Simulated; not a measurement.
## TlF from its elements: all-electron against pseudopotential results

```
Tl F
1.0
    -2.00844    2.00844    2.84991
     2.00844   -2.00844    2.84991
     2.00844    2.00844   -2.84991
Tl F
1 1
Direct
  0.00000 0.00000 0.00000
  0.50000 0.50000 0.00000
```

The cell comes from a relaxation on PAW files under the same functional, begun from a database entry that needn't be the ground state.

Computed with an electronic-structure code; functional PBE, scalar-relativistic. Settings: a Γ-centred 11×11×11 k mesh, Fermi–Dirac smearing of 0.02 eV, no spin polarisation. Methods: LAPW: all electrons, basis error target 0.5 meV/atom; PAW: frozen-core files, cutoff 420 eV; crystal datasets: all electrons, by PAW datasets that the program makes for each cell.

The elements are taken as F F2 gas, Tl hcp, each relaxed on PAW files under the same functional and computed by the same method as the compound; zero-point and thermal terms are left out.

Spin–orbit coupling is left out, which matters for the heavy atoms.

**Question.** Give the formation energy by each method, with the residual pressure at this cell and the LAPW gap.

**Answer.** 

| method | ΔE(formation) (eV/atom) | P at this cell (GPa) | gap (eV) |
| --- | --- | --- | --- |
| LAPW | -1.692 | 0.01 | 2.25 |
| PAW | -1.695 | 0.02 | – |
| crystal datasets | -1.692 | 0.01 | – |

**Question.** Give the LAPW value for one formula unit in kJ/mol.

**Answer.** -1.692 eV/atom × 2 atoms × 96.485 kJ/(mol·eV) = -326.5 kJ/mol, at zero temperature and without zero-point motion.

**Question.** How does the cell move when LAPW relaxes it further?

**Answer.** The volume goes from 22.992 to 23.001 Å³/atom (+0.04 %).

Cost: 4 timed runs behind this (inputs of 2 atoms) needed 6.2 to 63 s of wall time each, on one thread of Arm Neoverse V1. Launch command: `dft run input.yaml --threads 1 --pin off --max-ram 2048MiB --backend cpu --events-out ev --progress --plain --runs-dir out`. The hosts were shared, so the times are rough. The program was a development build.
